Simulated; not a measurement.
Polymorphs of CsSmF₄

Method: DFT PBE, scalar-relativistic, plane waves, PAW, and for the lanthanide a 4f-in-core norm-conserving potential. All cells share a 690 eV cutoff and Γ-centred k meshes spaced at most about 0.3 Å⁻¹ (2π included). No spin polarisation.

Energies over the elements count from the elements' standard structures at the same level (F₂ as a molecule), with no fitted energy shifts.

All energies are static (0 K, no zero-point motion). Larger cells and other orderings weren't all tried, so the list isn't exhaustive. Kohn–Sham gaps at this level usually fall short of measured ones.

Invented guesses were relaxed alike, and ends that match in structure were merged. ΔE counts from the first row. Coordination counts F atoms around Cs and Sm (those within 1.25 times the shortest such distance or 1.15 times the sum of covalent radii, 1.27 where that leaves under three; the shortest distance is added where it exceeds 1.18 times the sum of covalent radii). The ends were matched against large subsets of the Crystallography Open Database and the Materials Project, so a missing match doesn't prove that a structure is unreported.

```tsv
#	reached from	type and space group	atoms	Å³/atom	coordination	ΔE (meV/atom)	gap on mesh (eV)	in databases	checks
1	NaErF4 type (P4/mmm)	P4/mmm (No. 123)	6	18.8	Cs 8, Sm 8	0	5.73	no match	no imaginary mode on a 2×2×1 q mesh
2	random cell	P4/mmm (No. 123)	6	20.6	Cs 16 from 3.7 Å, Sm 8	358	4.73	no match	-
3	SmYCo4 type (F-43m)	F-43m (No. 216)	6	14.7	Cs 12, Sm 12	1597	1.88	no match	-
```

The lowest: Space group P4/mmm (No. 123), tetragonal, a = 3.997 Å, c = 7.056 Å. Cs has 8 F at 3.00 Å, 4 Cs at 4.00 Å and 8 Sm at 4.52 Å; Sm has 8 F at 2.38 Å, 4 Sm at 4.00 Å and 8 Cs at 4.52 Å; F is surrounded by 2 Sm at 2.38 Å, 1 F at 2.58 Å, 4 F at 2.83 Å and 2 Cs at 3.00 Å. Its energy over the elements is −3.629 eV/atom. A negative formation energy is needed for stability but isn't enough: competing phases decide. An observed structure of this formula, if there is one, may be missing.

```cif
data_structure
_symmetry_space_group_name_H-M 'P 1'
_symmetry_Int_Tables_number 1
_cell_length_a 3.9970
_cell_length_b 3.9970
_cell_length_c 7.0557
_cell_angle_alpha 90.000
_cell_angle_beta 90.000
_cell_angle_gamma 90.000
_cell_volume 112.72
loop_
_atom_site_label
_atom_site_type_symbol
_atom_site_fract_x
_atom_site_fract_y
_atom_site_fract_z
_atom_site_occupancy
Cs1 Cs 0.50000 0.50000 0.50000 1
Sm1 Sm 0.00000 0.00000 0.00000 1
F1 F 0.50000 0.00000 0.81714 1
F2 F 0.00000 0.50000 0.18286 1
F3 F 0.50000 0.00000 0.18286 1
F4 F 0.00000 0.50000 0.81714 1
```

The second: Space group P4/mmm (No. 123), tetragonal, a = 6.147 Å, c = 3.270 Å. Around Cs lie 2 Cs at 3.27 Å, 16 F at 3.73 Å and 4 Sm at 4.35 Å; Sm has 8 F at 2.38 Å, 2 Sm at 3.27 Å and 4 Cs at 4.35 Å; F is surrounded by 2 Sm at 2.38 Å, 2 F at 2.45 Å, 1 F at 2.68 Å, 2 F at 3.27 Å, 1 F at 3.47 Å and 4 Cs at 3.73 Å. Counting F atoms around Cs and Sm, the first has Cs 8, Sm 8 and the second has Cs 16 from 3.7 Å, Sm 8. Cells relaxed within their symmetry can be saddle points. Some types were kept out of the candidates beforehand, so the set may lack a known form.

The lanthanide is trivalent by construction, without f bands, f moments or other valences. The reference runs of the other elements, and any phases without the lanthanide, used 420 eV, which shifts energies against them by under 10 meV/atom. The lanthanide's reference is the lowest of its hcp, dhcp and fcc cells.
